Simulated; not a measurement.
## Pressure against volume in NdZrS2

The structure comes from a generated guess, relaxed at this level; another structure or a mixture of phases may lie lower.

The calculation used DFT PBE, scalar-relativistic, plane waves, PAW, and for the lanthanide a 4f-in-core norm-conserving potential. Plane waves to 660 eV, a 12×12×6 mesh through Γ for the 4-atom cell and 0.10 eV Gaussian smearing; no spin polarisation.

```cif
data_structure
_symmetry_space_group_name_H-M 'P 1'
_symmetry_Int_Tables_number 1
_cell_length_a 3.6262
_cell_length_b 3.6262
_cell_length_c 7.3092
_cell_angle_alpha 90.000
_cell_angle_beta 90.000
_cell_angle_gamma 120.000
_cell_volume 83.24
loop_
_atom_site_label
_atom_site_type_symbol
_atom_site_fract_x
_atom_site_fract_y
_atom_site_fract_z
_atom_site_occupancy
Nd1 Nd 0.66667 0.33333 0.50000 1
Zr1 Zr 0.66667 0.33333 0.00000 1
S1 S 0.33333 0.66667 0.22299 1
S2 S 0.33333 0.66667 0.77701 1
```

The cell was set to several volumes, with shape and atoms relaxed at each where symmetry leaves them free. Pressure is positive in compression, and energies count from the lowest row. No row has a gap on its mesh.

```csv
row,V (Å³/atom),P (GPa),ΔE (meV/atom)
1,18.312,16.65,115.4
2,18.936,11.45,61.0
3,19.560,?,?
4,20.185,3.21,5.9
5,20.809,-0.03,0.0
6,21.433,-2.80,5.8
7,22.057,-5.16,21.5
8,22.890,-7.76,55.4
```

Question: Find B = −V·ΔP/ΔV from rows 4 and 6 and from rows 1 and 2, and from the two its slope B′ and its value B0 at zero pressure.

Answer: Rows 4 and 6 give −(20.185 + 21.433)/2 × (-2.80 − (3.21))/(21.433 − 20.185) = 100.2 GPa at a mean pressure of 0.21 GPa. Rows 1 and 2 give −(18.312 + 18.936)/2 × (11.45 − (16.65))/(18.936 − 18.312) = 155.2 GPa at a mean pressure of 14.05 GPa. So B′ = (155.2 − 100.2)/(14.05 − (0.21)) = 3.97 and B0 = 100.2 − 3.97 × (0.21) = 99.4 GPa. A third-order Birch–Murnaghan fit to all the energies gives B0 = 99.7 GPa and B′ = 4.3.

Question: Estimate the pressure and energy of row 3.

Answer: From row 5, V0 = 20.809 × (1 + (-0.03)/99.4) = 20.803 Å³/atom. Murnaghan's form P = (B0/B′)·[(V0/V)^B′ − 1] gives (99.4/3.97) × [(20.803/19.560)^3.97 − 1] = 6.94 GPa; the computed pressure is 7.00 GPa, so the estimate is off by -0.06 GPa. The work of compression from row 4, with the mean of the two pressures, gives ΔE = 5.9 + (6.94 + 3.21)/2 × (20.185 − 19.560)/160.2 × 1000 = 25.7 meV/atom (1 eV/Å³ = 160.2 GPa); the computed value is 25.4 meV/atom.

An odd number of valence electrons (the lanthanide is held trivalent, its 4f shell in the core) allows no gap without spin; another valence of the lanthanide, a larger cell or a magnetic state could open one. Trial moments died out on the coarse mesh, so the last step has no spin; another magnetic start might hold. All volumes keep the k mesh of the relaxed cell. A later test with randomly moved atoms came back to the same energy, though modes that don't fit the test's cell weren't probed.

The lanthanide is trivalent by construction, without f bands, f moments or other valences.

Wall time of the runs with 4 atoms in the input, where recorded: PBE single point, 52 s; PBE cell relaxation (2 runs), 61 s to 2.5 min each; PBE fixed-volume relaxation (7 runs), 1.7 to 2.2 min each. They ran on one thread of Arm Neoverse V1. Launch command: `dft run input.yaml --threads 1 --pin off --max-ram 2816MiB --backend cpu --events-out ev --progress --plain --runs-dir out`. The times give a sense of scale, and aren't a controlled comparison. The hosts were shared, so the times are rough. The program was a development build.
